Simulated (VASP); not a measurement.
Write the native input for VASP 6.6.1 that does the following.

- Task: work function
- Functional: PBE
- Potentials or basis: VASP PAW PBE potentials, release 64 (Ge_d)
- Cutoff: 520 eV
- k mesh: 12 × 12 × 1
- Occupations: gaussian, width 0.03 eV
- Spin: no spin polarisation
- Dipole correction: yes
- Further INCAR settings: ALGO = Fast; EDIFF = 1e-07

The structure of Ge lies in POSCAR:

```
Ge                                      
1.0
    4.0204648046      0.0000000000      0.0000000000
   -2.0102324023      3.4818246585      0.0000000000
    0.0000000000      0.0000000000     16.6800000000
  Ge            
     2
Direct
     0.3333330000000032    0.6666669999999968    0.4794463656685407
     0.6666669999999968    0.3333330000000032    0.5205536343314593
```

The cell was built by a generator and needn't be a form met in nature.

These files were run (other wordings do the same):

INCAR

```
PREC = Accurate ; ENCUT = 520
EDIFF = 1E-7 ; ISMEAR = 0
SIGMA = 0.03 ; LREAL = False
LASPH = True ; NELM = 80
ALGO = Fast ; ISIF = 2
LWAVE = False ; LCHARG = True
LDIPOL = True ; IDIPOL = 3
DIPOL = 0.5 0.5 0.500 ; GGA = PE
LVHAR = True ; LVACPOTAV = True
KPAR = 4
```

KPOINTS

```
Automatic mesh
0
Gamma
  12 12 1
```

Potentials or basis: VASP PAW PBE potentials, release 64 (Ge_d).

Run with:

```bash
$ cat potpaw_PBE.64/Ge_d/POTCAR > POTCAR
$ mpirun -np 4 vasp_std > vasp.out
```

It gave:

```yaml
Largest_force: 0.005 eV/Å
Band_gap_on_the_k_mesh: none (metal or under the smearing width)
Work_function_of_the_upper_face: 4.46 eV
Work_function_of_the_lower_face: 4.46 eV
```

Wall time 49 s on 4 MPI ranks on Intel(R) Xeon(R) Platinum 8488C (Sapphire Rapids), with other jobs on the host, peak memory 0.35 GiB a rank.
